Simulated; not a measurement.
Two states of Cr2P2O7

```xyz
11
Lattice="3.4460 4.0184 0.0000 3.4460 -4.0184 0.0000 1.6320 0.0000 -4.4342" Properties=species:S:1:pos:R:3 pbc="T T T"
Cr    4.2620   -1.4948   -2.2171
Cr    4.2620    1.4948   -2.2171
P     1.5610    0.0000   -0.4212
P     6.9631    0.0000   -4.0129
O     0.0000    0.0000    0.0000
O     3.9797    0.0000   -3.3788
O     4.5443    0.0000   -1.0553
O     2.0452    1.3261   -1.3436
O     6.4789    1.3261   -3.0906
O     6.4789   -1.3261   -3.0906
O     2.0452   -1.3261   -1.3436
```

Level: PBE; 420 eV; 4×4×4 Γ-centred mesh; fermi-dirac occupations (width 0.1 eV); the program, fixed geometry.

State A: Cr1 down, Cr2 up (collinear spin). State B: Cr1 up, Cr2 up (collinear spin).

Problem. Which state is lower, and how do they differ?

Solution. State A is lower by 4.9 meV an atom at zero smearing; in free energy at this smearing B lies +3.5 meV an atom from A. So small a gap isn't resolved on this mesh where a state is a metal.

```
state  free energy (meV/atom)  largest moment in a small sphere (μB)  net moment (μB/cell)  gap on mesh (eV)  pressure (GPa)  largest force (eV/Å)
    A                     0.0                                   2.75                  0.00              0.49            -0.4                  5.11
    B                     3.5                                   2.78                  7.76             metal             0.3                  4.96
```

Origin: a known structure type with other elements, at an estimated volume, so it need not be a known compound. Caveats: atoms or cell far from equilibrium; semilocal functionals often miss the gap of such magnets; the k mesh is coarse if the cell is a metal.

Timing: of two timed runs behind this (inputs of 11 atoms), the shorter took 63 s of wall time and the longer 1.9 min, on 2 threads (processor not recorded). The program was a development build.
